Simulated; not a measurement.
Molecular dynamics on a 1×1×1 supercell (4 atoms) of AlGaAs2 (ordering on zincblende), relaxed with r2SCAN. Forces come from r2SCAN: a Langevin thermostat at fixed volume, 100 K, steps of 3 fs. Classical nuclei, no spin polarisation; a few dozen steps show the first response, not equilibrium. The structure comes from a prototype and may be hypothetical.

```yaml
crystal:
  lattice:
    - [2.0066904829, 1.1585632905, 6.5457005996]
    - [-2.0066904829, 1.1585632905, 6.5457005996]
    - [0.0, -2.317126581, 6.5457005996]
  atoms:
    - { symbol: Al, position: [1.0003262827, 0.0003262827, 0.0003262827] }
    - { symbol: Ga, position: [0.4998281803, 0.4998281803, 0.4998281803] }
    - { symbol: As, position: [0.3747295485, 0.3747295485, 0.3747295485] }
    - { symbol: As, position: [0.8751159884, 0.8751159884, 0.8751159884] }
kpoints:
  mp_grid: { grid: [4, 4, 4] }
hamiltonian:
  xc: r2scan
scf:
  occupations: { method: fermi_dirac, width: 0.02 }
md:
  ensemble: nvt_langevin
  temperature: 100
  timestep: 3.0
  n_steps: 20
  initial_velocities: maxwell_boltzmann
  seed: 5832
```

Run as `dft run input.yaml --threads 4 --pin off --max-ram 3686MiB --backend cpu --events-out ev --progress --plain --runs-dir out`.

```csv
step,t (fs),T (K),free energy F from step 0 (meV/atom),kinetic energy (meV/atom),largest force (eV/Å)
0,0,75,0.0,9.7,0.02
1,3,74,0.2,9.6,0.10
2,6,80,0.8,10.3,0.21
3,9,65,1.7,8.4,0.32
4,12,61,3.0,7.9,0.42
5,15,62,4.5,8.0,0.50
6,18,37,6.0,4.8,0.57
7,21,34,7.5,4.5,0.62
8,24,26,8.9,3.4,0.65
9,27,20,9.9,2.6,0.69
10,30,19,10.3,2.5,0.71
11,33,13,10.3,1.6,0.72
12,36,20,9.7,2.6,0.72
13,39,30,8.7,3.9,0.71
14,42,52,7.7,6.7,0.69
15,45,59,6.6,7.6,0.66
16,48,81,5.8,10.5,0.62
17,51,115,5.3,14.8,0.58
18,54,120,5.4,15.5,0.56
19,57,116,5.7,15.0,0.56
20,60,108,6.3,14.0,0.57
```

The temperature starts at 75 K, is lowest at step 11 (13 K, 33 fs) and ends at 108 K. The atoms start on their lattice sites with kinetic energy alone, so much of it first passes into potential energy. The first value is 3/4 of the setting, since velocities are drawn without the motion of the centre of mass and T is counted over all atoms. By the last step the atoms have moved 0.03 Å in the root mean square, the drift of the whole cell taken out, 0.04 Å at most.

Positions (Å) and forces (eV/Å) at step 20:
```
Al   2.018   1.144   6.566    -0.086   0.359  -0.030
Ga   0.026  -0.005   9.809    -0.400   0.294   0.163
As   0.005   0.022   7.355     0.070  -0.346   0.117
As  -0.019   0.029  17.214     0.415  -0.307  -0.249
```

Run time: the r2SCAN dynamics run behind this (4 atoms in its input) took 2.6 min on 4 threads (processor not recorded). The program was a development build.
